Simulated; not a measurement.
# Gradients around a point defect in CdS with Cl replacing S

Defect: Cl replacing S, cell charge +1, 54 atoms; a supercell of CdS (zinc blende type, F-43m) built from an entry of the Crystallography Open Database (COD), with the ions relaxed around the defect (PBE).

```cif
data_Cd27S26Cl
_symmetry_space_group_name_H-M 'F-43m'
_symmetry_Int_Tables_number 216
_cell_length_a 17.4990
_cell_length_b 17.4990
_cell_length_c 17.4990
_cell_angle_alpha 90.000
_cell_angle_beta 90.000
_cell_angle_gamma 90.000
loop_
_atom_site_label
_atom_site_type_symbol
_atom_site_symmetry_multiplicity
_atom_site_Wyckoff_symbol
_atom_site_fract_x
_atom_site_fract_y
_atom_site_fract_z
Cd1 Cd 16 e 0.4095 0.0905 0.4095
Cd3 Cd 24 g 0.7500 0.0836 0.7500
Cd5 Cd 48 h 0.7515 0.9169 0.5831
Cd14 Cd 4 d 0.7500 0.7500 0.7500
Cd18 Cd 16 e 0.0833 0.5833 0.9167
Cl Cl 4 a 0.5000 0.0000 0.5000
S29 S 48 h 0.6669 0.9986 0.6669
S32 S 16 e 0.8332 0.8332 0.6668
S36 S 16 e 0.1666 0.6666 0.8334
S42 S 24 f 0.0000 0.6663 0.0000
```

One atom of each set is listed; the run and its k-mesh use a cell of 54 atoms with edges of 12.37, 12.37, 12.37 Å.

Computed with an electronic-structure code: DFT, r2SCAN, plane waves and PAW, scalar-relativistic, 500 eV cutoff, Γ-centred 2×2×2 k-points, Fermi–Dirac smearing 0.01 eV, cell charge +1.

Conventions: |V_zz| ≥ |V_yy| ≥ |V_xx|, η = (V_xx − V_yy)/V_zz, C_Q = eQV_zz/h.

Moments used: Q(35Cl) = -81.12 mb; Q(33S) = -69.40 mb. A dash for C_Q marks nuclei without such a moment.

Problem. What gradients do the nuclei at and around the defect feel?

Solution. The run is not spin-polarised.

```json
{"site": "Cl", "atoms alike": "1", "distance (Å)": "0.00", "to the next image (Å)": "12.37", "V_zz (10²¹ V/m²)": "0.00", "η": "–", "C_Q (MHz)": "0"}
{"site": "Cd1", "atoms alike": "4", "distance (Å)": "2.74", "to the next image (Å)": "10.26", "V_zz (10²¹ V/m²)": "16.71", "η": "0.00", "C_Q (MHz)": "–"}
{"site": "S29", "atoms alike": "12", "distance (Å)": "4.13", "to the next image (Å)": "8.24", "V_zz (10²¹ V/m²)": "1.25", "η": "0.21", "C_Q (MHz)": "-2.10"}
{"site": "Cd5", "atoms alike": "12", "distance (Å)": "4.86", "to the next image (Å)": "8.62", "V_zz (10²¹ V/m²)": "-1.20", "η": "0.99", "C_Q (MHz)": "–"}
{"site": "S42", "atoms alike": "6", "distance (Å)": "5.84", "to the next image (Å)": "9.22", "V_zz (10²¹ V/m²)": "0.23", "η": "0.17", "C_Q (MHz)": "-0.388"}
{"site": "Cd3", "atoms alike": "6", "distance (Å)": "6.36", "to the next image (Å)": "6.36", "V_zz (10²¹ V/m²)": "0.93", "η": "0.65", "C_Q (MHz)": "–"}
{"site": "S32", "atoms alike": "4", "distance (Å)": "7.14", "to the next image (Å)": "7.14", "V_zz (10²¹ V/m²)": "-0.068", "η": "0.00", "C_Q (MHz)": "0.114"}
{"site": "Cd18", "atoms alike": "4", "distance (Å)": "7.58", "to the next image (Å)": "7.58", "V_zz (10²¹ V/m²)": "0.17", "η": "0.00", "C_Q (MHz)": "–"}
```

The nearest sites are listed, then the nearest (where missing) and the farthest of each element: 8 of 10 sites, with |V_zz| up to 0.30 on the others.

In the pure host every site is cubic and has no gradient, so all of these come from the defect and its images.

The impurity has 4 Cd at 2.74 Å.

The defect repeats with the cell of 54 atoms, so it feels its images. Cd3, S32 and Cd18 lie about as near to a second image as to the first, so V_zz and η there (zeros too) aren't those beside a lone defect. The relaxation keeps the site symmetry -43m of the start, so the impurity can't leave its site; a start off the site could end lower. A uniform background compensates the cell's charge. Without spin–orbit coupling (the program notes it for Cd) the gradients can shift by some per cent, and by up to a factor of two, as the program warns. Where η is near 1 the sign of V_zz means little.

Cost: the run behind this (54 atoms in its input) took 2 min (wall time) on 4 threads of Arm Neoverse V2, with a peak memory of 6.4 GiB. Launch command: `dft run input.yaml --threads 4 --pin off --max-ram 8192MiB --backend cpu --events-out ev --progress --plain --runs-dir out`. The machine was shared with other jobs. The program was a development build.
